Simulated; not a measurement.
Method: DFT PBE, scalar-relativistic, plane waves, PAW. Settings: cutoff 420 eV, Γ-centred meshes spaced at most about 0.3 Å⁻¹, and about 0.25 Å⁻¹ or finer for metals (2π included), Gaussian smearing. No spin polarisation.

Each guess is relaxed in cell and atoms at zero pressure, on a coarse mesh first where it starts far from rest and then on a converged one. The steps can't lower the symmetry of the start, but it can rise. Energies are static (0 K, no zero-point motion).

Two unrelaxed guesses for Ti2W3:

A.

Space group I4/mmm (No. 139). a = 3.182 Å, b = 3.182 Å, c = 15.908 Å, α = 90.00°, β = 90.00°, γ = 90.00°
```json
{"atom": "Ti", "site": "4e", "symmetry": "4mm", "x": "0.5000", "y": "0.5000", "z": "0.4000"}
{"atom": "W", "site": "4e", "symmetry": "4mm", "x": "0.5000", "y": "0.5000", "z": "0.2000"}
{"atom": "W", "site": "2b", "symmetry": "4/mmm", "x": "0.5000", "y": "0.5000", "z": "0.0000"}
```

B.

Space group P6_3/mmc (No. 194). a = 2.712 Å, b = 2.712 Å, c = 25.278 Å, α = 90.00°, β = 90.00°, γ = 120.00°
```json
{"atom": "Ti", "site": "4f", "symmetry": "3m.", "x": "0.3333", "y": "0.6667", "z": "0.1500"}
{"atom": "W", "site": "2d", "symmetry": "-6m2", "x": "0.3333", "y": "0.6667", "z": "0.7500"}
{"atom": "W", "site": "4f", "symmetry": "3m.", "x": "0.3333", "y": "0.6667", "z": "0.9500"}
```

Problem. Where do they end, and which end is lower?

Solution. A ends lower, by 0.32 eV/atom. A: I4/mmm at 16.1 Å³/atom → I4/mmm at 16.1 Å³/atom; B: P6_3/mmc at 16.1 Å³/atom → P6_3/mmc at 16.6 Å³/atom. Counting all near atoms (those within 1.25 times the shortest distance at each site; a plus sign parts nearer from farther groups), the end of A has Ti 8+6, W 8+6 and the end of B has Ti 12, W 12. End of A. Conventional cell: a = 3.184 Å, c = 15.883 Å. Ti is surrounded by 8 W at 2.75–2.80 Å, 1 W at 3.14 Å and 5 Ti at 3.14–3.18 Å; around W on a site of symmetry 4mm lie 4 W at 2.69 Å, 4 Ti at 2.80 Å, 1 Ti at 3.14 Å and 5 W at 3.18–3.23 Å; around W on a site of symmetry 4/mmm lie 8 Ti at 2.75 Å and 6 W at 3.18–3.23 Å. End of B. Conventional cell: a = 2.799 Å, c = 24.451 Å. Ti has 6 Ti at 2.80 Å and 6 W at 2.93 Å; W on a site of symmetry -6m2 has 6 W at 2.80 Å and 6 Ti at 2.93 Å; around W on a site of symmetry 3m lie 9 W at 2.80–2.94 Å and 3 Ti at 2.93 Å.

Ends held by symmetry can be saddle points. Neither end is the lowest form computed: that has Ti and W ordered on bcc sites, space group R-3m (No. 166) and lies 72 meV/atom below the better end. These runs have no spin–orbit coupling, which can matter for W.

Some candidate types were left out of the draw beforehand, so a known form may be missing.
